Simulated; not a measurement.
## TiMo under changes of volume

One of the cells (15.851 Å³/atom); the others are scaled copies at fixed shape and fractional positions:

```
Ti Mo
1.0
     3.16491    0.00000    0.00000
     0.00000    3.16491    0.00000
     0.00000    0.00000    3.16491
Ti Mo
1 1
Direct
  0.50000 0.50000 0.50000
  0.00000 0.00000 0.00000
```

The cell was built by a generator and needn't be a form met in nature.

| Quantity | Value |
| --- | --- |
| Program | unnamed code |
| Functional | PBE |
| Potentials or basis | built-in PAW |
| Cutoff | 420 eV (not typed: the program's choice for these potentials) |
| k mesh | 8 × 8 × 8 |
| Occupations | fermi-dirac, width 0.05 eV |
| Spin | no spin polarisation |

```tsv
volume (Å³/atom)	energy over the lowest point (meV/atom)	pressure (GPa)
14.900	?	?
15.217	13.46	7.5
15.534	2.96	3.5
15.851	0.00	-0.1
16.168	3.87	-3.4
16.485	13.91	-6.4
16.802	29.57	-9.1
```

**Question.** What does the run at 14.900 Å³/atom give?

**Answer.** Energy over the lowest point 32.26 meV/atom; pressure 11.9 GPa.

Worked out: A Birch-Murnaghan fit of order 3 (a polynomial in V^(-2/3)) to the other rows has its minimum at 15.83 Å³/atom with B0 = V·E''(V) = 173 GPa and B' = 3.9. It gives 32.28 meV/atom at 14.900 Å³/atom, against the run's 32.26, and -dE/dV = 11.8 GPa, against 11.9.

Energies are extrapolated to zero smearing.

Run times: 7 timed runs behind this (PBE single point; inputs of 2 atoms) took 0.9 to 1.3 s of wall time each (median 0.96 s), on one thread of Intel Xeon at 2.3 GHz. Launch command: `dft run input.yaml --threads 1 --pin off --max-ram 3584MiB --backend cpu --events-out ev --progress --plain --runs-dir out`. The hosts were shared, so the times are rough. The program was a development build.
